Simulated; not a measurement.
**A strain series on CsBr (zincblende): uniaxial along x, other directions held**

CsBr (zincblende), relaxed with r2SCAN in a plane-wave code, then strained (uniaxial along x, other directions held; changes of length per length, axes as in the cell below) with the atoms relaxed again within the symmetry that is left. It is cubic, F-43m (No. 216); a = 8.184 Å in the conventional setting, 68.51 Å³ an atom. Cs has 4 Br at 3.54 Å; Br has 4 Cs at 3.54 Å. The calculation is spin-unpolarised, and the structure need not be a phase that has been made.

```
CELL_PARAMETERS angstrom
0.00000 4.09177 4.09177
4.09177 0.00000 4.09177
4.09177 4.09177 0.00000
ATOMIC_POSITIONS crystal
Cs 0.00000 0.00000 0.00000
Br 0.25000 0.25000 0.25000
```

Gaps are the least over each mesh (HSE06 4×4×4 when unstrained) and the special points, which keep their unstrained names; stress is the change from the unstrained cell, compression positive.

```csv
strain (%),"gap, HSE06 (eV)","edges, HSE06","stress along the strain, r2SCAN (GPa)","energy rise, r2SCAN (meV/atom)"
-1.56,5.046,W → Γ,–,–
0.0,5.030,W → Γ,0.00,0.0
+2.27,4.997,"(0.229, -1/2, -0.271) → Γ",-0.17,1.3
+3.29,4.982,W → Γ,–,–
```

Between zero and the nearest strains the slope of the HSE06 gap against strain is -0.010 eV per percent for negative and -0.014 for positive strain.

Spin-orbit coupling is left out.

Where an edge lies off the special points, it is a point of the mesh or the k point where a search put PBE's edge or least direct gap, reused for the other functionals, whose own edges may lie a little apart.

Coordinates of k points refer to the reciprocal vectors of the primitive cell of the runs.

The meshes of the hybrids are coarse, so their gaps aren't converged to the digits shown.

Wall time of the runs with 2 atoms in the input: r2SCAN single point (2 runs), 7.2 to 17 s each; HSE06 single point (4 runs), 25 s to 5.5 min each. They ran on 2 to 4 threads of Arm Neoverse N1 (where recorded). Launch command of the longest: `dft run input.yaml --threads 2 --pin off --max-ram 2211MiB --backend cpu --events-out ev --progress --plain --runs-dir out`. This isn't a like-for-like benchmark. Some hosts were shared, so the times are rough. The program was a development build.
